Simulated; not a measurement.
Method: DFT PBE, scalar-relativistic, plane waves, PAW. All cells share a 420 eV cutoff and Γ-centred k meshes spaced at most about 0.3 Å⁻¹ (2π included). No spin polarisation.

Each guess is relaxed in cell and atoms at zero pressure, on a coarse mesh first where it starts far from rest and then on a converged one. The steps can't lower the symmetry of the start, but it can rise. Energies are static (0 K, no zero-point motion).

Two unrelaxed guesses for Be2ZnO3:

A.

```xyz
6
Lattice="-1.4918 1.4918 6.3290 1.4918 -1.4918 6.3290 1.4918 1.4918 -6.3290" Properties=species:S:1:pos:R:3 pbc="T T T"
Be    0.0000    0.0000   10.5483
Be    0.0000    0.0000    2.1097
Zn    0.0000    0.0000    6.3290
O     0.0000    0.0000    0.0000
O     0.0000    0.0000    8.4387
O     0.0000    0.0000    4.2193
```

B.

```xyz
12
Lattice="2.9849 0.0000 0.0000 -1.4925 2.5850 0.0000 0.0000 0.0000 14.6023" Properties=species:S:1:pos:R:3 pbc="T T T"
Be    0.0000    1.7234    2.4338
Be    0.0000    1.7234   12.1685
Be    1.4925    0.8617    4.8674
Be    1.4925    0.8617    9.7349
Zn    0.0000    1.7234    7.3011
Zn    1.4925    0.8617    0.0000
O     0.0000    1.7234    4.2590
O     0.0000    1.7234    9.1264
O     0.0000    1.7234   13.9938
O     1.4925    0.8617    1.8253
O     1.4925    0.8617    6.6927
O     1.4925    0.8617   11.5602
```

Question: Where do they end, and which end is lower?

Answer: B ends lower, by 0.43 eV/atom. A: I4/mmm at 9.4 Å³/atom → I4/mmm at 7.9 Å³/atom; B: P6_3mc at 9.4 Å³/atom → P6_3mc at 8.6 Å³/atom. Counting O atoms around Be and Zn (those within 1.25 times the shortest such distance or 1.15 times the sum of covalent radii, 1.27 where that leaves under three; a plus sign parts nearer from farther groups), the end of A has Be 1+4, Zn 6 and the end of B has Be 4, Zn 4. End of A. Conventional cell: a = 2.811 Å, c = 11.924 Å. Around Be lie 1 O at 1.64 Å, 4 O at 1.99 Å and 1 O at 2.17 Å; around Zn lie 4 O at 1.99 Å and 2 O at 2.15 Å; O on a site of symmetry 4mm has 1 Be at 1.64 Å, 4 Be at 1.99 Å and 1 Zn at 2.15 Å; 1 more site not described. End of B. Conventional cell: a = 2.873 Å, c = 14.487 Å. Around Be on its first site lie 1 O at 1.62 Å and 3 O at 1.74 Å; around Zn lie 4 O at 1.92–1.97 Å; O on its first site has 1 Be at 1.62 Å and 3 Be at 1.75 Å; 3 more sites not described.

Ends held by symmetry can be saddle points. Neither end is the lowest form computed: that has Be and Zn ordered on wurtzite sites, space group Cmc2_1 (No. 36) and lies 120 meV/atom below the better end. Some candidate types were left out of the draw beforehand, so a known form may be missing.
